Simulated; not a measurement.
# P started on a Se site in rocksalt MgSe, 64 atoms, charge −1

All numbers come from an electronic-structure code (PAW, plane waves, no spin–orbit coupling) at the single k point (¼, ¼, ¼) without its symmetry partners. The atoms were relaxed with PBEsol in a fixed cell; other functionals are single points on those atoms unless said otherwise. The valence top and gap of the host come from its small cell on a dense mesh, with the band extrema sought between the mesh points, lined up by the mean potential, PBEsol gap 1.78 eV, HSE06 (atoms relaxed with HSE06) gap 2.68 eV. The charge correction uses an assumed dielectric constant of 9.

Relaxed structure:

```
Se P Mg
1.0
    10.89949    0.00000    0.00000
     0.00000   10.89949    0.00000
     0.00000    0.00000   10.89949
Se P Mg
31 1 32
Direct
  0.25005 0.00013 0.00034
  0.25001 0.00004 0.50027
  0.25005 0.50009 0.00024
  0.75007 0.00013 0.00032
  0.75009 0.00019 0.50025
  0.75007 0.50007 0.00037
  0.74999 0.50014 0.50037
  0.99950 0.24956 0.00036
  0.99818 0.24826 0.50035
  0.99933 0.75078 0.00037
  0.99798 0.75206 0.50036
  0.50067 0.24947 0.00026
  0.50199 0.24812 0.50025
  0.50061 0.75067 0.00026
  0.50192 0.75210 0.50025
  0.99947 0.00022 0.24974
  0.99937 0.00015 0.75092
  0.99807 0.50020 0.24843
  0.99800 0.50012 0.75232
  0.50061 0.00013 0.24957
  0.50055 0.00004 0.75078
  0.50197 0.50011 0.24833
  0.50197 0.50009 0.75224
  0.25000 0.24831 0.24838
  0.24999 0.24809 0.75223
  0.24993 0.75202 0.24832
  0.24989 0.75204 0.75231
  0.75004 0.24957 0.24976
  0.74996 0.24946 0.75092
  0.74996 0.75080 0.24973
  0.74993 0.75071 0.75089
  0.25011 0.50019 0.50051
  0.00059 0.00016 0.00034
  0.00147 0.00022 0.50034
  0.00149 0.50020 0.00043
  0.01286 0.50025 0.50045
  0.49951 0.00003 0.00012
  0.49872 0.00003 0.50015
  0.49871 0.50006 0.00023
  0.48743 0.49999 0.50026
  0.25007 0.25148 0.00037
  0.25020 0.26292 0.50041
  0.25001 0.74874 0.00028
  0.24987 0.73744 0.50030
  0.75010 0.25063 0.00034
  0.75019 0.25156 0.50033
  0.74998 0.74956 0.00033
  0.74987 0.74879 0.50034
  0.25005 0.00026 0.25170
  0.24999 0.99999 0.74892
  0.25007 0.50028 0.26325
  0.24992 0.49998 0.73781
  0.75004 0.00021 0.25082
  0.74998 0.00012 0.74977
  0.75007 0.50021 0.25177
  0.74996 0.50011 0.74906
  0.00044 0.25070 0.25079
  0.00040 0.25059 0.74989
  0.00035 0.74980 0.25085
  0.00035 0.74971 0.74995
  0.49954 0.25053 0.25066
  0.49953 0.25053 0.74979
  0.49947 0.74965 0.25073
  0.49943 0.74958 0.74977
```

Chemical potentials μ are those of reference phases of the elements at zero temperature by the same functional (the usual solids, diamond for C, grey Sn, and the molecules H2, N2, O2, F2, Cl2, Br2 and S8).

```csv
functional,E(defect) − E(host) − Σ nμ + q·E_VBM (eV),monopole (eV),alignment (eV),formation energy at E_F = VBM (eV),moment (μB),"wall time, shared host"
PBEsol,2.67,0.21,0.00,2.88,0 (no spin),3.8 s on NVIDIA GB200 (relaxation)
HSE06 (atoms relaxed with HSE06),3.34,0.21,0.00,3.55,0 (no spin),31 s on NVIDIA GB200 (relaxation)
```

Problem. How does the monopole term follow by hand for this cubic cell?

Solution. q²·α·e²/(4πε₀)/(2εL) with the Madelung constant α = 2.837 and e²/4πε₀ = 14.40 eV·Å: 1 × 2.837 × 14.40 / (2 × 9 × 10.899) = 0.21 eV.

HSE06 (atoms relaxed with HSE06) one-electron levels near the gap (the ten most localised at most), from the host's valence top, not corrected for the charge's images:

```
level (eV)  spin  filling  atoms sharing it  element of the atom with most weight
     -0.29  both     2.00               6.3                                     P
     -0.28  both     2.00              27.3                                spread
     -0.28  both     2.00              27.3                                spread
      0.02  both     2.00              10.2                                     P
      0.02  both     2.00              10.2                                     P
```

All elements are taken at their own reference at once; growth conditions shift these energies, within the limits that competing phases set.

One k point and a cell of this size can leave errors of several tenths of an eV in such numbers.
